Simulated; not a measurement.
Zn₃CdS₄: relaxed-ion elastic tensor

The calculation used DFT PBE, scalar-relativistic, plane waves, PAW. Cutoff 420 eV, 8×8×4 k-points (Γ-centred), fixed occupations. No spin polarisation.

Equilibrium structure at this level:
```xyz
8
Lattice="3.9176 0.0000 0.0000 0.0000 3.9176 0.0000 0.0000 0.0000 11.2139" Properties=species:S:1:pos:R:3 pbc="T T T"
Zn    1.9588    1.9588    2.9407
Zn    0.0000    0.0000    5.6070
Zn    1.9588    1.9588    8.2733
Cd    0.0000    0.0000    0.0000
S     1.9588    0.0000    4.2742
S     0.0000    1.9588    6.9397
S     1.9588    0.0000    9.5973
S     0.0000    1.9588    1.6167
```

The cell was found from a structure generator's guess, not taken from experiment.

Problem. Give the relaxed-ion elastic constants (GPa, Voigt order xx yy zz yz xz xy, on the Cartesian axes of the cell above).

Solution.
C11 = 109.3, C12 = 30.2, C13 = 53.7, C22 = 109.3, C23 = 53.7, C33 = 90.4, C44 = 37.8, C55 = 37.8, C66 = 17.0 GPa; the others vanish.

Problem. Is the crystal stable against homogeneous strain?

Solution. Yes: the least eigenvalue of the tensor is 17.0 GPa.

Problem. And the moduli of a polycrystal (Hill averages)?

Solution. B = 65 GPa, G = 28 GPa, E = 73 GPa, ν = 0.31.

The PBE elastic-constant run behind this (8 atoms in its input) took 13 min (wall time) on 4 threads of Arm Neoverse V2, with a peak memory of 1.2 GiB. Launch command: `dft run input.yaml --threads 4 --pin off --max-ram 8192MiB --backend cpu --events-out ev --progress --plain --runs-dir out`. The host was shared, so the time is rough. The program was a development build.
